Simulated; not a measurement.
# A decomposition energy, worked out: ZnCd3S4

Method: DFT PBE, scalar-relativistic, plane waves, PAW. Settings: cutoff 420 eV, Γ-centred meshes spaced at most about 0.3 Å⁻¹ (2π included), Gaussian smearing. No spin polarisation.

Energies over the elements count from the elements' standard structures at the same level, with no fitted energy shifts.

All energies are static (0 K, no zero-point motion). The reference form of S is held partly by dispersion forces, which this level lacks.

A trial structure of ZnCd3S4 (reached from: Zn and Cd ordered on wurtzite sites; relaxed: space group P3m1 (No. 156), a = 4.100 Å, c = 13.484 Å) has a formation energy of -0.676 eV/atom. At its composition the lowest mixture among the elements and 9 reference phases computed alike (others may be missing) consists of these:

| phase | source | ΔE_f (eV/atom) |
| --- | --- | --- |
| CdS (P6_3mc) | COD | -0.660 |
| ZnS (F-43m) | COD | -0.822 |

Problem. Write the balanced decomposition and find its energy per atom, per formula unit and per mole of formula units.

Solution. Balancing Zn, Cd and S gives ZnCd3S4 → 3 CdS + ZnS. The left side holds 8 atoms, and the products take 6/8 (CdS) and 2/8 (ZnS) of them. The mixture therefore lies at 6/8 × (-0.660) + 2/8 × (-0.822) = -0.701 eV/atom. The reaction energy is -0.701 − (-0.676) = -0.025 eV/atom. Times 8 atoms that is -0.200 eV per ZnCd3S4, and times 96.485 it is -19 kJ per mole of ZnCd3S4. Decomposition is downhill, so the trial structure is unstable against this mixture. A margin this small is within the errors of the functional.
